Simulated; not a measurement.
# ScS (rocksalt): zero-pressure volume and bulk modulus with RPBE

One table from this session's results is given with a row withheld; the runs are named, their logs left out.

Program: an electronic-structure code. Level of theory: DFT RPBE, scalar-relativistic, plane waves, PAW. These are calculated values, not measurements.

2 further runs of the same task are left out: 1 that didn't finish, 1 set aside as unsound or not needed. Runs told in other sessions of the task aren't counted.

## The starting structure

Symmetry: Fm-3m, No. 225, cubic system. The conventional cell has a = 5.166 Å, b = 5.166 Å, c = 5.166 Å, α = 90.00°, β = 90.00°, γ = 90.00°. Sc (site symmetry m-3m) has 6 S at 2.58 Å in its first shell of neighbours. S (site symmetry m-3m) is surrounded by 6 Sc at 2.58 Å.

Structure file:

```cif
data_structure
_symmetry_space_group_name_H-M 'P 1'
_symmetry_Int_Tables_number 1
_cell_length_a 3.6529
_cell_length_b 3.6529
_cell_length_c 3.6529
_cell_angle_alpha 60.000
_cell_angle_beta 60.000
_cell_angle_gamma 60.000
_cell_volume 34.47
loop_
_atom_site_label
_atom_site_type_symbol
_atom_site_fract_x
_atom_site_fract_y
_atom_site_fract_z
_atom_site_occupancy
Sc1 Sc 0.50000 0.50000 0.50000 1
S1 S 0.00000 0.00000 0.00000 1
```

An earlier run on this cell at PBE gave 3.24 GPa at 17.233 Å³/atom (8×8×8 mesh), a metal on this mesh. The cell is compressed at this level.

The first run:

input.yaml reads:

```yaml
crystal:
  lattice:
    - [0.0, 2.5830005352, 2.5830005352]
    - [2.5830005352, 0.0, 2.5830005352]
    - [2.5830005352, 2.5830005352, 0.0]
  atoms:
    - { symbol: Sc, position: [0.5, 0.5, 0.5] }
    - { symbol: S, position: [0.0, 0.0, 0.0] }
basis:
  ecutwfc: 420
  ecutrho_ratio: 4
kpoints:
  mp_grid: { grid: [8, 8, 8] }
hamiltonian:
  xc: rpbe
scf:
  occupations: { method: gaussian, width: 0.05 }
output:
  forces: true
  stress: true
  eigenvalues: true
```

Command:

```sh
$ dft run input.yaml --threads 4 --pin off --max-ram 8192MiB --backend cpu --events-out ev --progress --plain --runs-dir out
```

Steps of the session up to this table: At the given cell; Stepping to 17.943 Å³/atom; Stepping to 18.297 Å³/atom; Volume × 0.98 of the new zero; Volume × 1.02 of the new zero; Volume × 0.96 of the new zero; Volume × 1.04 of the new zero.

One of the session's tables, all rows but one given; the rest of the session is left out.

It belongs to the step «Energy and pressure against volume». 

```
volume (Å³/atom)  energy (meV/atom)  pressure (GPa)
          17.565               8.83            4.03
          17.931                  ?               ?
          18.297               0.00           -0.02
          18.662               2.06           -1.74
          19.028               7.85           -3.29
```

**Question.** Estimate the row for volume (Å³/atom) = 17.931.

Worked estimate for «energy (meV/atom)». A straight line through the neighbours (17.565, 8.83) and (18.297, 0.00) gives 8.83 + (0.00 − 8.83) × (17.931 − 17.565) / (18.297 − 17.565) = 4.42; a parabola fitted to 3 rows on both sides gives 2.25.

As computed: energy (meV/atom): 2.10; pressure (GPa): 1.90. In «energy (meV/atom)» the line misses by +2.32 and the parabola by +0.15.

Wall times with 2 atoms in the input, where recorded: PBE single point, 0.38 s; RPBE single point (7 runs), 0.42 to 0.5 s each. They ran on 4 threads of Arm Neoverse V2. This isn't a like-for-like benchmark. The hosts were shared with other jobs. The program was a development build.
